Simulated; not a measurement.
# AlGaAs2: the band gap up the ladder of functionals

The task here is to estimate one member of a computed series from the others.

Code: an electronic-structure code. PAW datasets, plane waves. Values at 0 K without nuclear motion; spin polarisation is off, and the phase may be a hypothetical one.

### Starting point

The cell was relaxed beforehand with r2SCAN.

Space group I-42d (No. 122), tetragonal; conventional cell a = 5.673 Å, c = 11.350 Å, 22.83 Å³ an atom. Around Al lie 4 As at 2.46 Å; around As lie 2 Al at 2.46 Å and 2 Ga at 2.46 Å; around Ga lie 4 As at 2.46 Å.

Structure file:

Space group I-42d (No. 122). a = 5.673 Å, b = 5.673 Å, c = 11.350 Å, α = 90.00°, β = 90.00°, γ = 90.00°
| atom | site | symmetry | x | y | z |
| --- | --- | --- | --- | --- | --- |
| Al | 4a | -4.. | 0.0000 | 0.0000 | 0.0000 |
| As | 8d | .2. | 0.2499 | 0.2500 | 0.1250 |
| Ga | 4b | -4.. | 0.5000 | 0.5000 | 0.0000 |

Set-up of the first run:

input.yaml reads:

```yaml
crystal:
  lattice:
    - [-2.8363087646, 2.8363087646, 5.6750798631]
    - [2.8363087646, -2.8363087646, 5.6750798631]
    - [2.8363087646, 2.8363087646, -5.6750798631]
  atoms:
    - { symbol: Al, position: [0.0, 0.0, 0.0] }
    - { symbol: As, position: [0.375, 0.3748723547, 0.4998723547] }
    - { symbol: Al, position: [0.75, 0.25, 0.5] }
    - { symbol: As, position: [0.1248723547, 0.625, -0.0001276453] }
    - { symbol: Ga, position: [0.5, 0.5, 0.0] }
    - { symbol: As, position: [0.875, 0.8751276453, 0.5001276453] }
    - { symbol: Ga, position: [0.25, 0.75, 0.5] }
    - { symbol: As, position: [0.6251276453, 0.125, 0.0001276453] }
kpoints:
  mp_grid: { grid: [6, 6, 6] }
  band_path:
    path:
      - [[0.0, 0.0, 0.0], [5.078989807457e-19, -5.078989807457e-19, 0.5], [0.25, 0.25, 0.25], [3.272563903548e-17, 0.5, -3.272563903548e-17], [0.0, 0.0, 0.0], [0.5, 0.5, -0.5], [0.312445776098, 0.687554223902, -0.312445776098]]
      - [[-0.312445776098, 0.312445776098, 0.312445776098], [0.0, 0.0, 0.0]]
      - [[5.078989807457e-19, -5.078989807457e-19, 0.5], [-0.124891552196, 0.124891552196, 0.5]]
      - [[0.5, 0.5, -0.124891552196], [0.5, 0.5, -0.5]]
    npoints: 10
hamiltonian:
  xc: pbe
scf:
  occupations: { method: fermi_dirac, width: 0.02 }
  n_extra_bands: 6
output:
  forces: true
  stress: true
  eigenvalues: true
```

The run is started by

```
dft run input.yaml --threads 4 --pin off --max-ram 6451MiB --backend cpu --events-out ev --progress --plain --runs-dir out
```

Among the steps run: PBE band path; r2SCAN at the same geometry; HSE06 at the same geometry; PBE+SOC at the same geometry; PBE0.

One table of the session follows, with a row left open; its other results are not shown here.

| level | gap (eV) |
| --- | --- |
| PBE | 1.24 |
| r2SCAN | 1.80 |
| HSE06 | 2.08 |
| PBE+SOC | ? |
| PBE0 | 2.72 |

Q: Estimate the row for PBE+SOC from the others.

The run gave: gap (eV): 1.14. In the column «gap (eV)» it is the lowest.

Meshes: PBE 6×6×6, r2SCAN 6×6×6, HSE06 4×4×4, PBE+SOC 6×6×6, PBE0 4×4×4

What this shows: PBE+SOC gives the least gap, 1.14 eV, and PBE0 the largest, 2.72 eV. PBE reaches 60 % of the HSE06 value, and r2SCAN 86 %. PBE0 lies 0.64 eV above HSE06, which differs from it by screening the long-range exchange.

Caveats from the session: Warnings in the runs' records: stress exchange threshold loose, stress scf threshold loose.

Run times: 5 timed runs behind this (inputs of 8 atoms) took 15 s to 3.3 min of wall time each (median 61 s), on 4 threads of Arm Neoverse V2. Of these: PBE band structure, 15 s; r2SCAN single point, 17 s; PBE0 single point, 3.1 min; HSE06 single point, 3.3 min. This isn't a like-for-like benchmark. The hosts were shared, so the times are rough. The program was a development build.
